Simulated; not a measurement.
# linear Al chain: how converged is the conductance?

How cheap may the settings be?

Method: DFT PBE, plane waves, PAW; relaxation of a chain's period, in the first sound run; inputs show where later runs differ.

### 1. Starting point

The cell holds 1 atom: 1 Al. Cell: a = 7.500 Å, b = 7.500 Å, c = 2.251 Å, α = 90.0°, β = 90.0°, γ = 90.0°. Vacuum lies along a and b. The structure's axis is c.

Structure file:

```cif
data_structure
_symmetry_space_group_name_H-M 'P 1'
_symmetry_Int_Tables_number 1
_cell_length_a 7.5000
_cell_length_b 7.5000
_cell_length_c 2.2506
_cell_angle_alpha 90.000
_cell_angle_beta 90.000
_cell_angle_gamma 90.000
_cell_volume 126.60
loop_
_atom_site_label
_atom_site_type_symbol
_atom_site_fract_x
_atom_site_fract_y
_atom_site_fract_z
_atom_site_occupancy
Al1 Al 0.50000 0.50000 0.00000 1
```

### 2. Relaxation of atoms and period

Band widths follow the bond lengths, so the chain is relaxed first. The atoms and the third cell vector are free; the box across stays fixed as vacuum. Moments are seeded so that a magnetic state can form if it lies lower. A Fermi-Dirac smearing is set since the result may be a metal. The pressure printed is a third of the stress's trace over the whole box, vacuum included; only the stress along the axis is relaxed.

input.yaml

```yaml
crystal:
  lattice:
    - [7.5, 0.0, 0.0]
    - [0.0, 7.5, 0.0]
    - [0.0, 0.0, 2.2506]
  atoms:
    - { symbol: Al, position: [0.5, 0.5, 0.0], spin: 0.5 }
magnetization:
  spin_polarized: true
kpoints:
  mp_grid: { grid: [1, 1, 36] }
scf:
  occupations: { method: fermi_dirac, width: 0.05 }
hamiltonian:
  xc: pbe
relax:
  cell: { fix: [a, b, alpha, beta, gamma] }
  max_steps: 60
```

Command:

```console
dft run input.yaml --threads 4 --pin off --max-ram 8192MiB --backend cpu --events-out ev --progress --plain --runs-dir out
```

Numbers of over 12 decimals in the logs are rounded to 6 here.

What it wrote:

```text
Engine: dft, x86_64-unknown-linux-gnu
Pseudopotentials: kind: paw
Pseudopotential: Al, paw, valence charge 3, recommended cutoff 420 eV (normal), Al.paw
Functional definition: PBE
  parameter kappa = 0.804
  parameter beta = 0.066725
  exchange = pbe_x(kappa = kappa, mu = beta*pi^2/3)
  correlation = pbe_c(beta = beta)
Crystal: 1 atoms, lattice volume = 126.596 Å³
Basis set: ecut = 420 eV, 2463 PW (Γ), exchange–correlation on 108×108×32 points (8 copies of the dense FFT grid, shifted against one another)
Bands: 6, of which v1, the nominal top of the filled ones, is band 2 counted from 1 (1 counted from 0)
Symmetry: 16 space group operations
Space group: P4/mmm (ITA 123), of the structure as read, at distance tolerance 5.0e-5 Å
Magnetic group: BNS 123.339 (UNI 999), of the structure as read, at distance tolerance 5.0e-5 Å
k-points: 19 of 36
Non-local potential: Al, projectors of the file, l = 0: 2, l = 1: 2, l = 2: 1
PAW form: soft (Blöchl's): semilocal exchange-correlation on the pseudo side does not see the compensation charge
PAW one-centre angular grid: Al, 110 points (default); XC on 64 Gauss nodes
Initial density: superposition of atomic densities (neutral atoms: chi_scale 0, normalization atom)
Starting moments: Σ|m| = 0.5 μB on 1 of 1 site
Initial wavefunctions: pseudopotential atomic-orbital guess
Functional: x = pbe(κ = 0.804, μ = 0.219515), c = pbe(β = 0.066725)
SCF iter   1: F=—  HF=-535.624706 eV  |F-HF|=—  |Δ(HF+E_count)|=         —  Δρ=1.09e-2 (↑8.44e-3 ↓1.09e-2)  dr2=6.71e-1  dr2_m=7.73e-3  M=0.274 μB ∫|m|=0.274 μB  β_m=0.30  ethr=3.10e-3  ⟨swp⟩=6.4  Hψ=2669  notcnv=0
preconditioner: auto → LDOS  [metal: Δε(μ)=0.097 eV  Ē_g=7.841 eV  σ=0.050 eV  W_gap=0.45  n_scr=8 (ndim 8)  ℏωp=5.5 eV  f_vac=0.381  D(μ)=1.32/eV (n_scr^D=8)]
spin=Collinear: LDOS preconditioning applied to the charge; magnetization (m = ρ↑ − ρ↓) channel mixes plain (no charge-response kernel on spin).
SCF iter   2: F=—  HF=-535.526384 eV  |F-HF|=—  |Δ(HF+E_count)|=   9.83e-2  Δρ=8.03e-3 (↑6.17e-3 ↓8.03e-3)  dr2=3.74e-1  dr2_m=4.78e-3  M=0.243 μB ∫|m|=0.243 μB  β_m=0.30  ethr=3.10e-3  ⟨swp⟩=2.1  Hψ=640  notcnv=0  defer=16
preconditioner: auto → none  [insulator: Δε(μ)=0.147 eV  Ē_g=7.954 eV  σ=0.050 eV  W_gap=0.62  n_scr=8 (ndim 8)  ℏωp=5.7 eV  f_vac=0.414  D(μ)=1.18/eV (n_scr^D=8)  ε∞_Penn≈1.5]
SCF iter   3: F=—  HF=-535.378825 eV  |F-HF|=—  |Δ(HF+E_count)|=   1.48e-1  Δρ=3.21e-3 (↑3.21e-3 ↓2.73e-3)  dr2=1.39e-2  dr2_m=2.96e-3  M=0.213 μB ∫|m|=0.213 μB  β_m=0.30  ethr=3.10e-3  ⟨swp⟩=2.4  Hψ=434  notcnv=0  defer=16
SCF iter   4: F=—  HF=-535.403593 eV  |F-HF|=—  |Δ(HF+E_count)|=   2.48e-2  Δρ=1.80e-3 (↑1.57e-3 ↓1.80e-3)  dr2=4.56e-3  dr2_m=1.72e-3  M=0.195 μB ∫|m|=0.196 μB  β_m=0.30  ethr=4.63e-4  ⟨swp⟩=2.8  Hψ=472  notcnv=0  defer=19
SCF iter   5: F=—  HF=-535.410619 eV  |F-HF|=—  |Δ(HF+E_count)|=   7.03e-3  Δρ=9.94e-4 (↑9.94e-4 ↓9.35e-4)  dr2=2.63e-5  dr2_m=1.08e-3  M=0.178 μB ∫|m|=0.180 μB  β_m=0.30  ethr=1.52e-4  ⟨swp⟩=2.8  Hψ=410  notcnv=0  defer=19
SCF iter   6: F=—  HF=-535.411877 eV  |F-HF|=—  |Δ(HF+E_count)|=   1.26e-3  Δρ=7.82e-4 (↑7.82e-4 ↓7.74e-4)  dr2=2.64e-6  dr2_m=7.02e-4  M=0.164 μB ∫|m|=0.166 μB  β_m=0.30  ethr=8.77e-7  ⟨swp⟩=2.4  Hψ=376  notcnv=0  defer=19
SCF iter   7: F=—  HF=-535.412770 eV  |F-HF|=—  |Δ(HF+E_count)|=   8.93e-4  Δρ=6.45e-4 (↑6.39e-4 ↓6.45e-4)  dr2=3.36e-7  dr2_m=4.79e-4  M=0.151 μB ∫|m|=0.153 μB  β_m=0.30  ethr=8.81e-8  ⟨swp⟩=2.1  Hψ=383  notcnv=0  defer=19
Mixer restart at iter 7: flushing history
spin-set hold released at iteration 7 (site moments contracting): the magnetisation degrees of freedom join the quasi-Newton model from the next iteration; the mixer history was flushed
SCF iter   8: F=—  HF=-535.413443 eV  |F-HF|=—  |Δ(HF+E_count)|=   6.73e-4  Δρ=5.44e-4 (↑5.43e-4 ↓5.44e-4)  dr2=3.16e-8  dr2_m=3.42e-4  M=0.138 μB ∫|m|=0.140 μB  β_m=0.43  ethr=1.12e-8  ⟨swp⟩=2.8  Hψ=317  notcnv=0  defer=19
SCF iter   9: F=—  HF=-535.415368 eV  |F-HF|=—  |Δ(HF+E_count)|=   1.92e-3  Δρ=2.97e-4 (↑2.97e-4 ↓2.96e-4)  dr2=1.81e-8  dr2_m=1.02e-4  M=0.085 μB ∫|m|=0.088 μB  β_m=0.44  ethr=1.05e-9  ⟨swp⟩=4.1  Hψ=483  notcnv=0  defer=19
SCF iter  10: F=—  HF=-535.416627 eV  |F-HF|=—  |Δ(HF+E_count)|=   1.26e-3  Δρ=1.36e-4 (↑1.29e-4 ↓1.36e-4)  dr2=1.78e-6  dr2_m=2.02e-5  M=0.033 μB ∫|m|=0.034 μB  β_m=0.73  ethr=6.04e-10  ⟨swp⟩=5.1  Hψ=503  notcnv=0  defer=19
SCF iter  11: F=—  HF=-535.416830 eV  |F-HF|=—  |Δ(HF+E_count)|=   2.04e-4  Δρ=1.97e-5 (↑1.97e-5 ↓1.51e-5)  dr2=1.67e-7  dr2_m=3.40e-7  M=-0.003 μB ∫|m|=0.003 μB  β_m=0.69  ethr=6.04e-10  ⟨swp⟩=5.2  Hψ=473  notcnv=0  defer=19
SCF iter  12: F=—  HF=-535.416832 eV  |F-HF|=—  |Δ(HF+E_count)|=   2.09e-6  Δρ=3.53e-6 (↑3.53e-6 ↓3.42e-6)  dr2=8.37e-10  dr2_m=1.38e-8  M=0.000 μB ∫|m|=0.000 μB  β_m=0.85  ethr=6.04e-10  ⟨swp⟩=4.9  Hψ=563  notcnv=0
SCF iter  13: F=—  HF=-535.416832 eV  |F-HF|=—  |Δ(HF+E_count)|=   4.98e-8  Δρ=1.21e-6 (↑1.21e-6 ↓1.13e-6)  dr2=2.81e-10  dr2_m=1.56e-9  M=-0.000 μB ∫|m|=0.000 μB  β_m=0.92  ethr=2.79e-11  ⟨swp⟩=4.0  Hψ=506  notcnv=0
SCF iter  14: F=—  HF=-535.416832 eV  |F-HF|=—  |Δ(HF+E_count)|=   1.99e-8  Δρ=7.03e-8 (↑6.96e-8 ↓7.03e-8)  dr2=8.32e-14  dr2_m=5.67e-12  M=-0.000 μB ∫|m|=0.000 μB  β_m=0.96  ethr=9.37e-12  ⟨swp⟩=3.8  Hψ=473  notcnv=0
SCF iter  15: F=-535.416832 eV  HF=-535.416832 eV  |F-HF|=3.41e-13  |Δ(HF+E_count)|=  7.01e-11  Δρ=9.67e-9 (↑9.67e-9 ↓8.80e-9)  dr2=9.77e-15  dr2_m=9.81e-14  M=-0.000 μB ∫|m|=0.000 μB  ethr=1.00e-12  ⟨swp⟩=2.0  Hψ=381  notcnv=0
WARN: the starting moments were not kept: the SCF closed with an absolute magnetisation of 2.1e-6 μB, where they sum to 0.5 μB in size (1 site). That is at most 0.1 of that sum. Measured as dr2_m measures the in/out step, that magnetisation stands 3.5e-13 eV from none, at or under the dr2_threshold of 1.0e-7 eV: it is no larger than a step whose dr2_m would equal this threshold. The system may hold no moment; this SC [...]
SCF 1 converged in 15 iterations: F = -535.416832 eV  dr2 = 9.77e-15
  greatest PAW one-centre occupation: 0.508 electrons in one spin orbital (limit 2), on the Al atom at site 0 (counted from 0), in its partial waves of l = 0
relax step   1: F+E_penalty+E_count = -535.41683240 eV  Δ(F+E_penalty+E_count) = +0.000e0 eV  max|allowed force component| = 0.000e0 eV/Å  Δτ_max = 0.0000 Å  P = +2.042 GPa  Ω = 126.596 Å³  fix = [a, b, alpha, beta, gamma]  reactions: a +0.205, b +0.205 GPa  (15 SCF iters, dr2 threshold 1.00e-7 eV, accepted)
Crystal: 1 atoms, lattice volume = 132.127 Å³
[...]
SCF iter   5: F=-535.565011 eV  HF=-535.565011 eV  |F-HF|=1.84e-7  |Δ(HF+E_count)|=   6.21e-7  Δρ=5.98e-6 (↑5.98e-6 ↓5.79e-6)  dr2=1.58e-9  dr2_m=4.24e-8  M=-0.002 μB ∫|m|=0.002 μB  β_m=0.86  ethr=3.33e-9  ⟨swp⟩=4.2  Hψ=535  notcnv=0
iter 6 did not close the SCF: its close was put off for a magnetic moment that had not settled (scf_convergence_deferred on its scf_iter line)
SCF iter   6: F=-535.565012 eV  HF=-535.565012 eV  |F-HF|=3.59e-8  |Δ(HF+E_count)|=   5.72e-7  Δρ=3.15e-6 (↑2.08e-6 ↓3.15e-6)  dr2=3.36e-9  dr2_m=8.02e-9  M=-0.001 μB ∫|m|=0.001 μB  β_m=0.93  ethr=5.27e-11  ⟨swp⟩=1.2  Hψ=711  notcnv=0
iter 7 did not close the SCF: its close was put off for a magnetic moment that had not settled (scf_convergence_deferred on its scf_iter line)
SCF iter   7: F=-535.565012 eV  HF=-535.565012 eV  |F-HF|=6.40e-9  |Δ(HF+E_count)|=   1.09e-7  Δρ=1.09e-6 (↑1.09e-6 ↓1.05e-6)  dr2=2.28e-11  dr2_m=1.41e-9  M=-0.000 μB ∫|m|=0.000 μB  β_m=0.96  ethr=5.27e-11  ⟨swp⟩=1.0  Hψ=698  notcnv=0
SCF iter   8: F=-535.565012 eV  HF=-535.565012 eV  |F-HF|=1.53e-11  |Δ(HF+E_count)|=   2.32e-8  Δρ=1.23e-7 (↑1.23e-7 ↓8.25e-8)  dr2=5.89e-11  dr2_m=1.91e-12  M=0.000 μB ∫|m|=0.000 μB  ethr=1.00e-12  ⟨swp⟩=1.0  Hψ=762  notcnv=0
the starting moments were not kept: the SCF closed with an absolute magnetisation of 2.8e-6 μB, where they sum to 0.5 μB in size (1 site). That is at most 0.1 of that sum. Measured as dr2_m measures the in/out step, that magnetisation stands 6.0e-13 eV from none, at or under the dr2_threshold of 1.0e-7 eV: it is no larger than a step whose dr2_m would equal this threshold.
SCF 3 converged in 8 iterations: F = -535.565012 eV  dr2 = 5.89e-11
  greatest PAW one-centre occupation: 0.486 electrons in one spin orbital (limit 2), on the Al atom at site 0 (counted from 0), in its partial waves of l = 0
relax step   3: F+E_penalty+E_count = -535.56501172 eV  Δ(F+E_penalty+E_count) = -2.018e-2 eV  max|allowed force component| = 0.000e0 eV/Å  Δτ_max = 0.0000 Å  P = +0.280 GPa  Ω = 134.939 Å³  energy of the carried Pulay correction = -4.887e-4 eV  fix = [a, b, alpha, beta, gamma]  reactions: a +0.201, b +0.201 GPa  (8 SCF iters, dr2 threshold 1.00e-7 eV, accepted)
[...]
relax step   4: F+E_penalty+E_count = -535.56621365 eV  Δ(F+E_penalty+E_count) = -1.202e-3 eV  max|allowed force component| = 0.000e0 eV/Å  Δτ_max = 0.0000 Å  P = +0.136 GPa  Ω = 135.855 Å³  energy of the carried Pulay correction = -5.407e-4 eV  fix = [a, b, alpha, beta, gamma]  reactions: a +0.200, b +0.200 GPa  (8 SCF iters, dr2 threshold 1.00e-7 eV, accepted)
Basis set: ecut = 420 eV, 2633 PW (Γ), exchange–correlation on 108×108×36 points (8 copies of the dense FFT grid, shifted against one another)
Initial wavefunctions: pseudopotential atomic-orbital guess (no wavefunctions were taken with the density)
iter 1 solved again at ethr=1.05e-6 eV; its pass at ethr=3.10e-3 eV (dr2=3.16e-5 eV) is discarded
SCF iter   1: F=—  HF=-535.567334 eV  |F-HF|=—  |Δ(HF+E_count)|=         —  Δρ=2.57e-5 (↑2.57e-5 ↓2.57e-5)  dr2=3.53e-7  dr2_m=8.86e-14  M=0.000 μB ∫|m|=0.000 μB  β_m=0.30  ethr=1.05e-6  ⟨swp⟩=2.7  Hψ=3252  notcnv=0
preconditioner: auto → none  [insulator: Δε(μ)=0.167 eV  Ē_g=7.089 eV  σ=0.050 eV  W_gap=0.68  n_scr=8 (ndim 8)  ℏωp=5.5 eV  f_vac=0.475  D(μ)=1.27/eV (n_scr^D=8)  ε∞_Penn≈1.6]
SCF iter   2: F=—  HF=-535.567338 eV  |F-HF|=—  |Δ(HF+E_count)|=   3.97e-6  Δρ=1.82e-5 (↑1.82e-5 ↓1.82e-5)  dr2=1.68e-7  dr2_m=6.68e-14  M=0.000 μB ∫|m|=0.000 μB  β_m=0.62  ethr=1.18e-8  ⟨swp⟩=2.1  Hψ=286  notcnv=0
SCF iter   3: F=—  HF=-535.567347 eV  |F-HF|=—  |Δ(HF+E_count)|=   9.00e-6  Δρ=9.73e-7 (↑9.72e-7 ↓9.73e-7)  dr2=1.20e-9  dr2_m=2.32e-14  M=0.000 μB ∫|m|=0.000 μB  β_m=0.72  ethr=5.60e-9  ⟨swp⟩=2.0  Hψ=292  notcnv=0
SCF iter   4: F=—  HF=-535.567347 eV  |F-HF|=—  |Δ(HF+E_count)|=   6.95e-9  Δρ=5.68e-8 (↑5.61e-8 ↓5.68e-8)  dr2=2.83e-11  dr2_m=1.41e-14  M=0.000 μB ∫|m|=0.000 μB  β_m=0.71  ethr=3.99e-11  ⟨swp⟩=2.0  Hψ=290  notcnv=0
SCF iter   5: F=—  HF=-535.567347 eV  |F-HF|=—  |Δ(HF+E_count)|=   8.54e-9  Δρ=4.54e-8 (↑4.54e-8 ↓4.54e-8)  dr2=2.75e-11  dr2_m=1.03e-14  M=0.000 μB ∫|m|=0.000 μB  β_m=0.85  ethr=1.00e-12  ⟨swp⟩=8.1  Hψ=946  notcnv=0
SCF iter   6: F=-535.567347 eV  HF=-535.567347 eV  |F-HF|=1.47e-11  |Δ(HF+E_count)|=  1.24e-10  Δρ=2.76e-8 (↑2.68e-8 ↓2.76e-8)  dr2=7.71e-12  dr2_m=6.02e-15  M=0.000 μB ∫|m|=0.000 μB  ethr=1.00e-12  ⟨swp⟩=4.0  Hψ=818  notcnv=0
the starting moments were not kept: the SCF closed with an absolute magnetisation of 9.7e-7 μB, where they sum to 0.5 μB in size (1 site). That is at most 0.1 of that sum. Measured as dr2_m measures the in/out step, that magnetisation stands 6.2e-14 eV from none, at or under the dr2_threshold of 1.0e-11 eV: it is no larger than a step whose dr2_m would equal this threshold.
SCF 5 converged in 6 iterations: F = -535.567347 eV  dr2 = 7.71e-12
relax step   5: F+E_penalty+E_count = -535.56734720 eV  Δ(F+E_penalty+E_count) = -1.134e-3 eV  max|allowed force component| = 0.000e0 eV/Å  Δτ_max = 0.0000 Å  P = +0.147 GPa  Ω = 135.855 Å³  fix = [a, b, alpha, beta, gamma]  reactions: a +0.206, b +0.206 GPa  stress off target by 2.88e-2 GPa on what of the cell is left free  SCF on the basis re-selected at this cell (its energy is not comparable with the rows above)  (6 SCF iters)
basis re-selected at this cell: Δ(F+E_penalty+E_count) = -1.134e-3 eV, ΔP = +0.011 GPa vs the last step (what re-selecting the basis moved, of the pressure what is left beyond the Pulay correction that the steps carried, after the strain that the cell walked since its last selection, with what the two solves' SCF thresholds leave and, on support functions, any second-order correction that the steps lacked; it is no measure of the basis error at this ecutwfc). The dense FFT grid was sized anew with the basis: this SCF ran on 54×54×18 points, the steps before it on 54×54×16, so part of this shift can come from that change (see relax.cell in the input reference). [rest of the remark cut]
SCF converged after 6 iterations
Magnetization: 0.0000 μB (1.5000 up, 1.5000 down)
Absolute magnetization: 0.0000 μB (∫|ρ↑−ρ↓|, with the PAW one-centre terms)
Spin contamination: 0.0000 ħ² per cell (⟨S²⟩ above its minimum at these occupations)
Per-site moments (μB) at R_I (Å): [(1.5026236949516078e-7, 0.996267)]
Free energy (F): -535.567347 eV
Harris-Foulkes:  -535.567347 eV  (|F-HF|=1.47e-11)
Internal energy: -535.556339 eV  (E = F + TS)
E sigma→0 (E₀):  -535.561843 eV
Entropy (-TS):   -0.011008 eV (-11.008 meV/atom)
Fermi energy:    -2.517209 eV
--- Per-component energies (eV) ---
  E_band       = -16.705828
  E_kinetic    = 19.220522
  E_local      = -73.565391  (includes V_loc(G=0)·N_el)
  E_nonlocal   = 11.198133
  E_hartree    = 27.592664
  E_xc         = -36.813497
  E_vxc        = -24.965564  (∫ρ·V_xc dr)
  E_paw        = -467.448409  (= ΣΔE_a)
  E_vpaw       = -3.778875  (= ΣTr[D̂ρ^β])
  E_aug_tail   = -0.000002  (compensation charges beyond the density's cutoff)
  E_ewald      = -15.740358
  E_smearing   = -0.011008  (= −TS)
  E_closure    = -0.000000  (closes the sum)
  Σ components = -535.567347   (vs F -535.567347, Δ=0.00e0)
--- Forces (eV/Å), atoms counted from 1 ---
  atom   1  Al     0.00000000     0.00000000     0.00000000
  max |Σ_I F_I| component: 1.38e-30 eV/Å
--- Stress (GPa, compression-positive) ---
        0.205513       0.000000       0.000000
        0.000000       0.205513       0.000000
        0.000000       0.000000       0.028842
  P = ⅓ Tr σ = 0.1466 GPa (1.466 kbar)
--- Relaxed structure (4 steps of the walk, 4 accepted, 1 SCFs on fresh bases) ---
  F+E_penalty+E_count = -535.56734720 eV   max|allowed force component| = 0.000e0 eV/Å   (the final SCF, on the basis selected at the relaxed cell)
  cell:  # Å, volume = 135.8546 Å³
    - [7.5, 0.0, 0.0]
    - [0.0, 7.5, 0.0]
    - [0.0, 0.0, 2.415193]
  atoms:
    - { symbol: Al, position: [0.5, 0.5, 0.0] }
```

Wall time 3.6 s (4 threads of Intel Xeon Platinum 8488C (Sapphire Rapids), shared host); peak memory 0.41 GiB; 9.8 s of CPU time.

Relaxation path:

```
step  energy less that of the first step (eV)  largest force component (eV/Å)  pressure (GPa)  volume (Å³)
   1                                   0.0000                          0.0000            2.04       126.60
   2                                  -0.1280                          0.0000            0.78       132.13
   3                                  -0.1482                          0.0000            0.28       134.94
   4                                  -0.1494                          0.0000            0.14       135.85
  5*                                  -0.1505                          0.0000            0.15       135.85
```

Relaxation steps marked * repeat the geometry before them on a plane-wave basis chosen anew for their cell, so energy and pressure can jump there.

```
cell as run  before  after  change
      c (Å)   2.251  2.415  +7.3 %
```

The relaxed structure:

```xyz
1
Lattice="7.5000 0.0000 0.0000 0.0000 7.5000 0.0000 0.0000 0.0000 2.4152" Properties=species:S:1:pos:R:3
Al    3.7500    3.7500    0.0000
```

Numbers from this step:

| Item | Value |
| --- | --- |
| energy at zero smearing | -535.5618 eV |
| cell length along the wire | 2.415 Å |

The cell's length comes to 2.415 Å with no moment.

(Continued in part 2 of 4.)

[Logs are printed without paths, hosts, clocks, repeated set-up lines and the standing remarks that a program may print on its own settings, such as how far it seeks lower states.]

[Hosts, paths, dates, database ids (printed as entryN), source tags and the programs' standing remarks are cut or masked in the printed files.]
